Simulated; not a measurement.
**Prototype screening**

Theory: DFT PBEsol, scalar-relativistic, plane waves, PAW. Settings: cutoff 420 eV, Γ-centred meshes no coarser than 0.19 Å⁻¹ for metals and 0.3 Å⁻¹ for insulators (2π included), Gaussian smearing.

Each formula was placed on the sites of the named type and relaxed at zero pressure without lowering the symmetry. No run is spin-polarised. The smearing is 0.1 eV for metals and 0.01 to 0.02 eV otherwise. Energies over the elements count from the elements' standard structures at the same level, with no empirical corrections.

The k mesh leaves about 4 meV/atom of noise in metals.

| formula | started on type | final group | a or a / b (Å) | c (Å) | V (Å³/atom) | E over elements (eV/atom) | gap on mesh (eV) |
| --- | --- | --- | --- | --- | --- | --- | --- |
| YAl3Ag | hexagonal perovskite (2H) | P6_3/mmc | 6.31 | 5.72 | 19.7 | ? | 0.00 |
| As | samarium (9R) | R-3m | 2.93 | 22.27 | 18.4 | 0.44 | 0.00 |
| As | dhcp | P6_3/mmc | 2.94 | 9.80 | 18.4 | 0.45 | 0.00 |
| As | alpha-boron | R-3m | 8.17 | 14.06 | 22.6 | ? | 0.00 |
| As | diamond | Fd-3m | 6.01 | 6.01 | 27.2 | 0.39 | 0.00 |
| As | alpha-mercury | Pm-3m | ? | ? | ? | 0.07 | 0.00 |
| As | beta-tungsten (A15) | Pm-3n | 5.31 | 5.31 | 18.7 | 0.53 | 0.00 |
| As | beta-tin | I4_1/amd | ? | ? | ? | 0.19 | 0.00 |
| As | simple hexagonal | P6/mmm | 2.86 | 2.70 | 19.2 | 0.23 | 0.00 |
| As | graphite | P6_3/mmc | 4.42 | 5.31 | 22.5 | 0.44 | 0.00 |

(1) E over elements (eV/atom) of YAl3Ag on the hexagonal perovskite (2H) type?

(2) E over elements (eV/atom) of As on the alpha-boron type?

(3) Cell and volume of As on the alpha-mercury type?

(4) Cell and volume of As on the beta-tin type?

Results:

(1) -0.21

(2) 0.33

(3) a = 2.69 Å, c = 2.69 Å, V = 19.4 Å³/atom

(4) a = 5.29 Å, c = 2.77 Å, V = 19.4 Å³/atom

Run times: 14 timed runs behind this took 0.42 s to 5.6 min of wall time each (median 57 s), on 1 to 4 threads of Arm Neoverse V2 (where recorded). Some hosts were shared with other jobs. The program was a development build.
